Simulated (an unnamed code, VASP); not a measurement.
# Ga in VASP and in the unnamed code

File INCAR:

```
SYSTEM = Ga
PREC = Accurate
ENCUT = 600
EDIFF = 1E-7
ISMEAR = -1
SIGMA = 0.05
LREAL = .False.
LASPH = .True.
NELM = 100
ALGO = Normal
ISIF = 3
LWAVE = .False.
LCHARG = .False.
GGA = RP
IVDW = 12
IBRION = 2
NSW = 60
EDIFFG = -0.01
```

File KPOINTS:

```
Automatic mesh
0
Gamma
  10 10 10
  0 0 0
```

File POSCAR:

```
Ga
1.0
    2.7164800000      0.0000000000      0.0000000000
    0.0000000000      2.7164800000      0.0000000000
    0.0000000000      0.0000000000      2.7164800000
Ga
1
Direct
    0.0000000000      0.0000000000      0.0000000000
```

File input.yaml:

```yaml
crystal:
  lattice:
    - [2.71648, 0.0, 0.0]
    - [0.0, 2.71648, 0.0]
    - [0.0, 0.0, 2.71648]
  atoms:
    - { symbol: Ga, position: [0.0, 0.0, 0.0] }
hamiltonian:
  xc: rpbe
  pseudopotentials: { kind: paw }
  dispersion: d3bj
kpoints:
  mp_grid: { grid: [10, 10, 10] }
scf:
  occupations: { method: fermi_dirac, width: 0.05 }
output:
  forces: true
  stress: true
  eigenvalues: true
relax:
  f_tol: 0.01
  max_steps: 40
  cell: { stress_tol: 0.05 }
```

The cell was built by a generator and needn't be a form met in nature.

Alike in both runs: task relaxation of cell and atoms; functional RPBE; dispersion D3(BJ); k mesh 10 × 10 × 10; occupations fermi-dirac, width 0.05 eV; no spin polarisation.

|  | VASP | unnamed code |
| --- | --- | --- |
| version | VASP 6.6.1 | unnamed code |
| potentials or method | VASP PAW PBE potentials, release 64 (Ga_d) | unnamed-code PAW |
| plane-wave cutoff (eV) | 600 | 420 |
| valence electrons in the cell | 13 | 13 |

|  | VASP | unnamed code | unnamed code less VASP |
| --- | --- | --- | --- |
| gap on the k mesh at the Fermi level, each at its own relaxed structure (eV) | none | none | - |
| relaxed volume (Å³/atom) | 15.77 | 15.74 | -0.029 |
| relaxed cell length with the largest relative difference (Å) | 2.508 | 2.506 | -0.0015 |
| energy change over the relaxation (meV/atom) | -215 | -220 | -5.5 |

A gap of «none» marks a metal or a gap that the smearing closes.

Caveats: the volume moved by over 15 %; pairwise dispersion overbinds metals, which lowers pressure and volume; the PAW data sets were made with another functional, which shifts forces and pressure a little (VASP); the plane-wave basis is chosen anew once the cell has moved, so the energies of steps on either side of that aren't comparable (unnamed code); the PAW data sets come from PBE, with cores solved anew for the run's functional, which leaves a small shift of forces and pressure (unnamed code).

Run times:

|  | VASP | unnamed code |
| --- | --- | --- |
| wall time | not given | 4.1 s |
| run on | 1 core | 2 threads |
| processor | Intel Xeon 6975P-C (Granite Rapids) | Arm Neoverse V1 |
| launch command | `mpirun -np 1 vasp_std > vasp.out` | `dft run input.yaml --threads 2 --pin off --max-ram 5632MiB --backend cpu --events-out ev --progress --plain --runs-dir out` |

Each time is that of a single run on a host shared with other jobs, which can slow it. The unnamed code's time covers its whole relaxation, of 6 steps. The unnamed code was a development build.
